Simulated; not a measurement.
All numbers below come from DFT PBE, scalar-relativistic, plane waves, PAW. Settings: cutoff 420 eV, Γ-centred meshes spaced at most about 0.3 Å⁻¹, and about 0.25 Å⁻¹ or finer for metals (2π included), Gaussian smearing. No spin polarisation in the final relaxations.

Temperature and zero-point effects are left out.

Two forms of AlIn3Sb4 were relaxed alike.

A.

```xyz
8
Lattice="4.6140 0.0000 0.0000 0.0000 4.6140 0.0000 0.0000 0.0000 13.0737" Properties=species:S:1:pos:R:3 pbc="T T T"
Al    2.3070    2.3070    0.0000
In    0.0000    0.0000    9.9058
In    0.0000    0.0000    3.1678
In    2.3070    2.3070    6.5368
Sb    2.3070    0.0000   11.6039
Sb    0.0000    2.3070    1.4698
Sb    2.3070    0.0000    4.8516
Sb    0.0000    2.3070    8.2221
```

B.

```xyz
8
Lattice="-3.2634 3.2634 6.5252 3.2634 -3.2634 6.5252 3.2634 3.2634 -6.5252" Properties=species:S:1:pos:R:3 pbc="T T T"
Al    0.0000    0.0000    0.0000
In    0.0000    3.2634    3.2626
In    0.0000    0.0000    6.5252
In    3.2634    0.0000    3.2626
Sb    1.5598    1.5598    1.5740
Sb    1.7036   -1.7036    4.9512
Sb    1.7036    1.7036    8.0992
Sb   -1.7036    1.7036    4.9512
```

Question: Which arrangement of the elements on these sites is preferred, and by what margin?

Answer: B is lower, by 6 meV/atom. The two share one framework of sites and differ in which element sits where. A has Al and In ordered on zinc blende sites, space group P-4m2 (No. 115), 34.8 Å³/atom and no gap on its mesh; B has Al and In ordered on zinc blende sites, space group I-42m (No. 121), 34.7 Å³/atom and no gap. Counting Sb atoms around Al and In (those within 1.25 times the shortest such distance or 1.15 times the sum of covalent radii), A and B both have Al 4, In 4. Both come from invented guesses.

These runs have no spin–orbit coupling, which can matter for Sb. The zero gap of P-4m2, I-42m may come from the functional, which often closes small gaps. Cells relaxed within their symmetry can be saddle points.

Run times: of two of the runs behind this (PBE cell relaxation; inputs of 8 atoms), the shorter needed 1.7 min of wall time and the longer 3.2 min, on one thread of Intel Xeon 6975P-C (Granite Rapids). Launch command: `dft run input.yaml --threads 1 --pin off --max-ram 2560MiB --backend cpu --events-out ev --progress --plain --runs-dir out`. The hosts were shared, so the times are rough. The program was a development build.
